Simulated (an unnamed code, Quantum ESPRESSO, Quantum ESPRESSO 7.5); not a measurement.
# Ga chain with one Cu atom in line: ballistic transmission

Aim: the zero-bias transmission with pwcond for this junction: Ga chain with one Cu atom in line.

Calculated with Quantum ESPRESSO 7.5; plane-wave DFT, LDA, GBRV ultrasoft pseudopotentials (cross-check by the unnamed code with PAW datasets).

## Step 1: Starting point

The cell holds 11 atoms: 10 Ga and 1 Cu. Its edges and angles: a = 7.500 Å, b = 7.500 Å, c = 27.784 Å, α = 90.0°, β = 90.0°, γ = 90.0°. Regions: left lead, 5 atoms (5 Ga); channel, 1 atom (1 Cu); right lead, 5 atoms (5 Ga). Vacuum lies along a and b. The structure is stacked along c, and the current runs across the ab planes.

## Step 2: SCF with pw.x

One periodic cell holds a stretch of lead, the junction and more lead; the atoms stay as built.

Contents of scf.in:

```
&control
  prefix = 'scf'
  outdir = './out'
  pseudo_dir = './pseudo'
  calculation = 'scf'
  tprnfor = .true.
/
&system
  ibrav = 0
  nat = 11
  ntyp = 2
  ecutwfc = 34
  ecutrho = 170
  occupations = 'smearing'
  smearing = 'mv'
  degauss = 0.01
/
&electrons
  conv_thr = 1e-07
  mixing_beta = 0.25
  electron_maxstep = 120
  mixing_mode = 'local-TF'
/
ATOMIC_SPECIES
  Ga  69.7230  ga_lda_v1.4.uspp.F.UPF
  Cu  63.5460  cu_lda_v1.2.uspp.F.UPF
CELL_PARAMETERS angstrom
  7.50000000000000 0.00000000000000 0.00000000000000
  0.00000000000000 7.50000000000000 0.00000000000000
  0.00000000000000 0.00000000000000 27.78380000000000
ATOMIC_POSITIONS crystal
  Ga  0.500000000000 0.500000000000 0.000000000000
  Ga  0.500000000000 0.500000000000 0.091780102074
  Ga  0.500000000000 0.500000000000 0.183560204148
  Ga  0.500000000000 0.500000000000 0.275340306222
  Ga  0.500000000000 0.500000000000 0.367120408295
  Cu  0.500000000000 0.500000000000 0.454109948963
  Ga  0.500000000000 0.500000000000 0.541099489631
  Ga  0.500000000000 0.500000000000 0.632879591705
  Ga  0.500000000000 0.500000000000 0.724659693778
  Ga  0.500000000000 0.500000000000 0.816439795852
  Ga  0.500000000000 0.500000000000 0.908219897926
K_POINTS automatic
  1 1 3 0 0 0
```

The run is started by

```sh
$ OMP_NUM_THREADS=1 mpirun -n 4 pw.x -nk 1 -in scf.in > scf.out
```

The log of the run:

```text
Program PWSCF v.7.5 starts
[citation notice left out]

     Parallel version (MPI & OpenMP), running on       4 processor cores
     Number of MPI processes:                 4
     Threads/MPI process:                     1

     MPI processes distributed on     1 nodes
[...]
Current dimensions of program PWSCF are:
     Max number of different atomic species (ntypx) = 10
     Max number of k-points (npk) =  40000
     Max angular momentum in pseudopotentials (lmaxx) =  4
     Message from routine setup:
     using ibrav=0 with symmetry is DISCOURAGED, use correct ibrav instead

     R & G space division:  proc/nbgrp/npool/nimage =       4
     Subspace diagonalization in iterative solution of the eigenvalue problem:
     a serial algorithm will be used

     Parallelization info
     --------------------
     sticks:   dense  smooth     PW     G-vecs:    dense   smooth      PW
     Min         677     544    138                98679    70610    9020
     Max         678     545    139                98700    70621    9031
     Sum        2709    2177    553               394741   282459   36099

     Using Slab Decomposition

     bravais-lattice index     =            0
     lattice parameter (alat)  =      14.1729  a.u.
     unit-cell volume          =   10546.5586 (a.u.)^3
     number of atoms/cell      =           11
     number of atomic types    =            2
     number of electrons       =       209.00
     number of Kohn-Sham states=          126
     kinetic-energy cutoff     =      34.0000  Ry
     charge density cutoff     =     170.0000  Ry
     scf convergence threshold =      1.0E-07
     mixing beta               =       0.2500
     number of iterations used =            8  local-TF  mixing
     Exchange-correlation= SLA  PZ   NOGX NOGC
                           (   1   1   0   0   0   0   0)

     celldm(1)=  14.172946  celldm(2)=   0.000000  celldm(3)=   0.000000
     celldm(4)=   0.000000  celldm(5)=   0.000000  celldm(6)=   0.000000

     crystal axes: (cart. coord. in units of alat)
               a(1) = (   1.000000   0.000000   0.000000 )
               a(2) = (   0.000000   1.000000   0.000000 )
               a(3) = (   0.000000   0.000000   3.704507 )

     reciprocal axes: (cart. coord. in units 2 pi/alat)
               b(1) = (  1.000000  0.000000  0.000000 )
               b(2) = (  0.000000  1.000000  0.000000 )
               b(3) = (  0.000000  0.000000  0.269941 )

     PseudoPot. # 1 for Ga read from file:
     ./pseudo/ga_lda_v1.4.uspp.F.UPF
     Pseudo is Ultrasoft + core correction, Zval = 19.0
     Generated by new atomic code, or converted to UPF format
     Using radial grid of  871 points,  6 beta functions with:
                l(1) =   0
                l(2) =   0
                l(3) =   1
                l(4) =   1
                l(5) =   2
                l(6) =   2
     Q(r) pseudized with  8 coefficients,  rinner =    1.250   1.250   1.250
                                                       1.250   1.250

     PseudoPot. # 2 for Cu read from file:
     ./pseudo/cu_lda_v1.2.uspp.F.UPF
     Pseudo is Ultrasoft + core correction, Zval = 19.0
     Generated by new atomic code, or converted to UPF format
     Using radial grid of  867 points,  6 beta functions with:
                l(1) =   0
                l(2) =   0
                l(3) =   1
                l(4) =   1
                l(5) =   2
                l(6) =   2
     Q(r) pseudized with  8 coefficients,  rinner =    1.150   1.150   1.150
                                                       1.150   1.150

     atomic species   valence    mass     pseudopotential
     Ga               19.00    69.72300     Ga( 1.00)
     Cu               19.00    63.54600     Cu( 1.00)

      8 Sym. Ops. (no inversion) found

   Cartesian axes

     site n.     atom                  positions (alat units)
         1        Ga     tau(   1) = (   0.5000000   0.5000000   0.0000000  )
         2        Ga     tau(   2) = (   0.5000000   0.5000000   0.3400000  )
         3        Ga     tau(   3) = (   0.5000000   0.5000000   0.6800000  )
         4        Ga     tau(   4) = (   0.5000000   0.5000000   1.0200000  )
         5        Ga     tau(   5) = (   0.5000000   0.5000000   1.3600000  )
         6        Cu     tau(   6) = (   0.5000000   0.5000000   1.6822533  )
         7        Ga     tau(   7) = (   0.5000000   0.5000000   2.0045067  )
         8        Ga     tau(   8) = (   0.5000000   0.5000000   2.3445067  )
         9        Ga     tau(   9) = (   0.5000000   0.5000000   2.6845067  )
        10        Ga     tau(  10) = (   0.5000000   0.5000000   3.0245067  )
        11        Ga     tau(  11) = (   0.5000000   0.5000000   3.3645067  )

     number of k points=     2  Marzari-Vanderbilt smearing, width (Ry)=  0.0100
                       cart. coord. in units 2pi/alat
        k(    1) = (   0.0000000   0.0000000   0.0000000), wk =   0.6666667
        k(    2) = (   0.0000000   0.0000000   0.0899805), wk =   1.3333333

     Dense  grid:   394741 G-vectors     FFT dimensions: (  60,  60, 225)

     Smooth grid:   282459 G-vectors     FFT dimensions: (  54,  54, 200)

     Estimated max dynamical RAM per process >     460.69 MB

     Estimated total dynamical RAM >       1.80 GB

     Initial potential from superposition of free atoms

     starting charge     198.0000, renormalised to     209.0000

     negative rho (up, down):  9.036E-03 0.000E+00
     Starting wfcs are  133 randomized atomic wfcs

     total cpu time spent up to now is        2.8 secs

     per-process dynamical memory:   123.6 Mb

     Self-consistent Calculation

     iteration #  1     ecut=    34.00 Ry     beta= 0.25
     Davidson diagonalization with overlap
     ethr =  1.00E-02,  avg # of iterations =  6.5

     negative rho (up, down):  6.366E-01 0.000E+00

     total cpu time spent up to now is       14.6 secs

     total energy              =   -4543.45569639 Ry
     estimated scf accuracy    <     188.93649768 Ry

     iteration #  2     ecut=    34.00 Ry     beta= 0.25
[...]
negative rho (up, down):  8.558E-01 0.000E+00

[...]
total energy              =   -4552.18348277 Ry
     estimated scf accuracy    <      20.74019537 Ry

     iteration #  3     ecut=    34.00 Ry     beta= 0.25
[...]
negative rho (up, down):  1.071E+00 0.000E+00

[...]
total energy              =   -4551.71150581 Ry
     estimated scf accuracy    <       5.83267422 Ry

[...]
total energy              =   -4551.82894471 Ry
     estimated scf accuracy    <       0.20157752 Ry

     iteration #  7     ecut=    34.00 Ry     beta= 0.25
[...]
negative rho (up, down):  3.990E-01 0.000E+00

[...]
total energy              =   -4551.82781773 Ry
     estimated scf accuracy    <       0.04461303 Ry

     iteration #  8     ecut=    34.00 Ry     beta= 0.25
[...]
negative rho (up, down):  1.554E-01 0.000E+00

[...]
total energy              =   -4551.81758411 Ry
     estimated scf accuracy    <       0.02414829 Ry

     iteration #  9     ecut=    34.00 Ry     beta= 0.25
[...]
negative rho (up, down):  6.374E-02 0.000E+00

[...]
total energy              =   -4551.81026383 Ry
     estimated scf accuracy    <       0.02716669 Ry

     iteration # 10     ecut=    34.00 Ry     beta= 0.25
[...]
negative rho (up, down):  1.656E-02 0.000E+00

[...]
total energy              =   -4551.81152035 Ry
     estimated scf accuracy    <       0.00156532 Ry

     iteration # 11     ecut=    34.00 Ry     beta= 0.25
[...]
negative rho (up, down):  8.812E-03 0.000E+00

[...]
total energy              =   -4551.81176408 Ry
     estimated scf accuracy    <       0.00030492 Ry

     iteration # 12     ecut=    34.00 Ry     beta= 0.25
[...]
negative rho (up, down):  3.478E-03 0.000E+00

[...]
total energy              =   -4551.81167500 Ry
     estimated scf accuracy    <       0.00009840 Ry

     iteration # 13     ecut=    34.00 Ry     beta= 0.25
[...]
negative rho (up, down):  5.778E-04 0.000E+00

[...]
total energy              =   -4551.81168125 Ry
     estimated scf accuracy    <       0.00013210 Ry

     iteration # 14     ecut=    34.00 Ry     beta= 0.25
[...]
negative rho (up, down):  1.183E-04 0.000E+00

[...]
total energy              =   -4551.81167504 Ry
     estimated scf accuracy    <       0.00004687 Ry

     iteration # 15     ecut=    34.00 Ry     beta= 0.25
[...]
negative rho (up, down):  1.605E-04 0.000E+00

[...]
total energy              =   -4551.81168216 Ry
     estimated scf accuracy    <       0.00000120 Ry

     iteration # 16     ecut=    34.00 Ry     beta= 0.25
[...]
negative rho (up, down):  1.530E-04 0.000E+00

[...]
total energy              =   -4551.81168278 Ry
     estimated scf accuracy    <       0.00000114 Ry

     iteration # 17     ecut=    34.00 Ry     beta= 0.25
[...]
negative rho (up, down):  1.597E-04 0.000E+00

[...]
total energy              =   -4551.81168312 Ry
     estimated scf accuracy    <       0.00000029 Ry

     iteration # 18     ecut=    34.00 Ry     beta= 0.25
[...]
negative rho (up, down):  1.711E-04 0.000E+00

[...]
total energy              =   -4551.81168316 Ry
     estimated scf accuracy    <       0.00000013 Ry

     iteration # 19     ecut=    34.00 Ry     beta= 0.25
[...]
negative rho (up, down):  1.764E-04 0.000E+00

[...]
End of self-consistent calculation

          k = 0.0000 0.0000 0.0000 ( 35297 PWs)   bands (ev):

  -113.2572 -96.6341 -96.6341 -96.6341 -96.6341 -96.5059 -96.5059 -96.3323
   -96.3323 -96.3316 -96.3316 -96.3227 -96.3227 -96.3227 -96.3227 -96.3030
   -96.3030 -96.3030 -96.3030 -96.2905 -96.2814 -96.2553 -96.2553 -96.2553
   -96.2553 -96.2497 -96.2495 -96.2460 -96.2460 -96.1918 -96.1917 -71.2670
   -71.0333 -71.0333 -17.4679 -17.4559 -17.4225 -17.4225 -17.4225 -17.4224
   -17.4129 -17.3579 -17.3579 -17.3570 -17.3570 -17.3046 -17.2077 -17.2035
   -17.2035 -17.1464 -17.1464 -17.1163 -17.1163 -17.1111 -17.1082 -17.1082
   -17.1002 -17.1001 -17.1000 -17.0999 -17.0983 -17.0983 -17.0759 -17.0759
   -17.0748 -17.0748 -17.0728 -17.0728 -17.0303 -17.0303 -17.0251 -17.0251
   -17.0251 -17.0251 -17.0138 -16.9835 -16.9835 -16.9168 -16.9168 -16.9155
   -16.9093 -16.9093 -16.8148 -16.7868  -9.2759  -9.1344  -9.0192  -8.6240
    -8.3032  -7.6208  -7.2207  -6.1938  -5.7823  -4.4837  -4.4837  -4.3596
    -4.3347  -4.1332  -4.1329  -3.6448  -2.1657  -2.1657  -2.0196  -1.9880
    -1.9880  -1.8972  -1.8972  -1.6611  -1.4002  -1.4002  -1.1615  -1.1615
    -0.3755  -0.3755  -0.1117  -0.1117   0.6202   0.8420   0.9239   0.9239
     0.9468   1.0401   1.1394   1.2541   1.2542   1.6030

          k = 0.0000 0.0000 0.0900 ( 35318 PWs)   bands (ev):

  -113.2572 -96.6341 -96.6341 -96.6341 -96.6341 -96.5059 -96.5059 -96.3323
   -96.3323 -96.3316 -96.3316 -96.3227 -96.3227 -96.3227 -96.3227 -96.3030
   -96.3030 -96.3030 -96.3030 -96.2905 -96.2814 -96.2553 -96.2553 -96.2553
   -96.2553 -96.2497 -96.2495 -96.2460 -96.2460 -96.1918 -96.1917 -71.2671
   -71.0333 -71.0333 -17.4657 -17.4590 -17.4225 -17.4225 -17.4225 -17.4224
   -17.4114 -17.3579 -17.3579 -17.3570 -17.3570 -17.3058 -17.2062 -17.2035
   -17.2035 -17.1464 -17.1464 -17.1163 -17.1163 -17.1124 -17.1082 -17.1082
   -17.1002 -17.1001 -17.1000 -17.0999 -17.0983 -17.0983 -17.0758 -17.0758
   -17.0748 -17.0748 -17.0728 -17.0728 -17.0303 -17.0303 -17.0251 -17.0251
   -17.0251 -17.0251 -17.0129 -16.9835 -16.9835 -16.9168 -16.9168 -16.9158
   -16.9093 -16.9093 -16.8146 -16.7869  -9.2680  -9.1676  -8.9676  -8.6913
    -8.2100  -7.7612  -7.0339  -6.4585  -5.4576  -4.8139  -4.4840  -4.4840
    -4.1498  -4.1330  -4.1330  -3.3234  -2.5938  -2.1490  -2.1490  -2.0553
    -2.0553  -1.7985  -1.7985  -1.5297  -1.5297  -1.0318  -0.9964  -0.9964
    -0.5988  -0.5988  -0.1145   0.1446   0.1446   0.6418   0.6418   0.9050
     0.9679   1.2084   1.4307   1.5351   1.7101   1.9455

     the Fermi energy is    -1.9780 ev

!    total energy              =   -4551.81168319 Ry
     estimated scf accuracy    <       0.00000005 Ry
     smearing contrib. (-TS)   =       0.00035131 Ry
     internal energy E=F+TS    =   -4551.81203449 Ry

     The total energy is F=E-TS. E is the sum of the following terms:
     one-electron contribution =   -6919.30485072 Ry
     hartree contribution      =    3441.72187014 Ry
     xc contribution           =    -513.19635416 Ry
     ewald contribution        =    -561.03269975 Ry

     convergence has been achieved in  19 iterations

     negative rho (up, down):  1.764E-04 0.000E+00

     Forces acting on atoms (cartesian axes, Ry/au):

     atom    1 type  1   force =     0.00000000    0.00000000    0.00256863
     atom    2 type  1   force =     0.00000000    0.00000000    0.00695285
     atom    3 type  1   force =     0.00000000    0.00000000    0.00778615
     atom    4 type  1   force =     0.00000000    0.00000000   -0.00715743
     atom    5 type  1   force =     0.00000000    0.00000000    0.01133683
     atom    6 type  2   force =     0.00000000    0.00000000   -0.00001379
     atom    7 type  1   force =     0.00000000    0.00000000   -0.01135601
     atom    8 type  1   force =     0.00000000    0.00000000    0.00714844
     atom    9 type  1   force =     0.00000000    0.00000000   -0.00776603
     atom   10 type  1   force =     0.00000000    0.00000000   -0.00695347
     atom   11 type  1   force =     0.00000000    0.00000000   -0.00254617

     Total force =     0.024301     Total SCF correction =     0.000295

[...]
=------------------------------------------------------------------------------=
   JOB DONE.
=------------------------------------------------------------------------------=
```

Run time: 2.7 min. Hardware: 4 MPI ranks of Arm Neoverse V2, shared host; peak memory 1.9 GiB; 11 min of CPU time.

This step gave:

```
free energy  : -61930.5529 eV
Fermi energy : -1.978 eV
```

The program's own clock; routines nest. Time by routine:

| routine | wall time (s) | calls |
| --- | --- | --- |
| PWSCF | 162.6 | 1 |
| electrons | 158.2 | 1 |
| c_bands | 113.8 | 19 |
| cegterg | 112.5 | 38 |
| h_psi | 61.4 | 221 |
| fftw | 49.56 | 29824 |
| vloc_psi | 44.53 | 221 |
| sum_band | 24.15 | 19 |
| calbec | 12.02 | 267 |
| newd | 11.05 | 20 |
| mix_rho | 9.4 | 19 |
| h_psi:calbec | 8.2 | 221 |
| s_psi | 8.16 | 221 |
| add_vuspsi | 8.16 | 221 |

The run needed 19 iterations to bring the estimated error under 1e-07 Ry; the largest force on any atom, held or free, is 0.29 eV/Å.

(Part 1 of 4 ends here.)

[Logs are printed without paths, hosts, clocks, repeated set-up lines and the standing remarks that a program may print on its own settings, such as how far it seeks lower states.]

[Hosts, paths, dates, database ids (printed as entryN), source tags and the programs' standing remarks are cut or masked in the printed files.]

[Maps of the electrostatic potential energy from the unnamed code leave out the sawtooth potential of an applied field or a dipole correction, so their vacuum need not be flat; planar profiles and work functions include it.]
